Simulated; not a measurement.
Start of a relaxation of La3YO6:

```cif
data_structure
_symmetry_space_group_name_H-M 'P 1'
_symmetry_Int_Tables_number 1
_cell_length_a 3.9880
_cell_length_b 3.9880
_cell_length_c 12.4205
_cell_angle_alpha 90.000
_cell_angle_beta 90.000
_cell_angle_gamma 120.000
_cell_volume 171.07
loop_
_atom_site_label
_atom_site_type_symbol
_atom_site_fract_x
_atom_site_fract_y
_atom_site_fract_z
_atom_site_occupancy
La1 La 0.33333 0.66667 0.12500 1
La2 La 0.66667 0.33333 0.37500 1
La3 La 0.66667 0.33333 0.87500 1
Y1 Y 0.33333 0.66667 0.62500 1
O1 O 0.25000 0.25000 0.00000 1
O2 O 0.25000 0.25000 0.50000 1
O3 O 0.75000 0.00000 0.00000 1
O4 O 0.75000 0.00000 0.50000 1
O5 O 0.00000 0.75000 0.00000 1
O6 O 0.00000 0.75000 0.50000 1
```

Level of theory: DFT PBE, scalar-relativistic, plane waves, PAW. Cutoff 420 eV, Gaussian smearing, Γ-centred meshes. Cell and atoms relax first on a coarse mesh and then on a converged one. In between, the cell is made exact in the group found at 0.06 Å. The steps can't lower the symmetry of their start. No spin polarisation.

A guess keeps its type if space group and coordination stay and the shape of the cell changes little (axis ratios within about 15 %, angles within 6°); the volume may change.

Task: Does it keep its structure type, or change into something else?

Result: It doesn't keep its type. The symmetry goes from P3 (No. 143) to P-6m2 (No. 187). The volume per atom grows by 28.7 %, from 17.1 to 22.0 Å³. The shortest distance goes from 1.73 Å (O–O) to 2.36 Å (Y–O). Counting neighbours within 15 % of an atom's shortest distance, the start has La 3, O 2, Y 3 and the end La 6, O 4, Y 6. In detail, at the end La on its first site is surrounded by 6 O at 2.43 Å and 2 Y at 3.23 Å; around Y lie 6 O at 2.36 Å, 2 La at 3.23 Å and 3 La at 3.62 Å; around O lie 1 Y at 2.36 Å and 3 La at 2.43–2.49 Å; 2 more sites not described.

```xyz
10
Lattice="6.2727 0.0000 0.0000 -3.1363 5.4323 0.0000 0.0000 0.0000 6.4608" Properties=species:S:1:pos:R:3 pbc="T T T"
La    0.0000    3.6215    0.0000
La    3.1363    1.8108    0.0000
La    3.1363    1.8108    3.2304
Y     0.0000    3.6215    3.2304
O     1.5322    2.7369    4.7996
O     1.5322    2.7369    1.6612
O     0.0000    5.3908    4.7996
O     0.0000    5.3908    1.6612
O    -1.5322    2.7369    4.7996
O    -1.5322    2.7369    1.6612
```

The last run used a 6×6×4 mesh (in the run's order of axes) for its 10-atom cell and Gaussian smearing of 0.02 eV. A structure relaxed within its symmetry needn't be a true minimum. Another cell of La3YO6 relaxed alike, in P3m1, lies 197 meV/atom lower, so this cell isn't the stable form at this level.

Wall times with 10 atoms in the input, where recorded: PBE single point, 14 s; PBE cell relaxation (4 runs), 29 s to 10 min each. They ran on one thread of Intel Xeon Platinum 8488C (Sapphire Rapids). Launch command: `dft run input.yaml --threads 1 --pin off --max-ram 2560MiB --backend cpu --events-out ev --progress --plain --runs-dir out`. Each time covers all that its run computed. The hosts were shared with other jobs. The program was a development build.
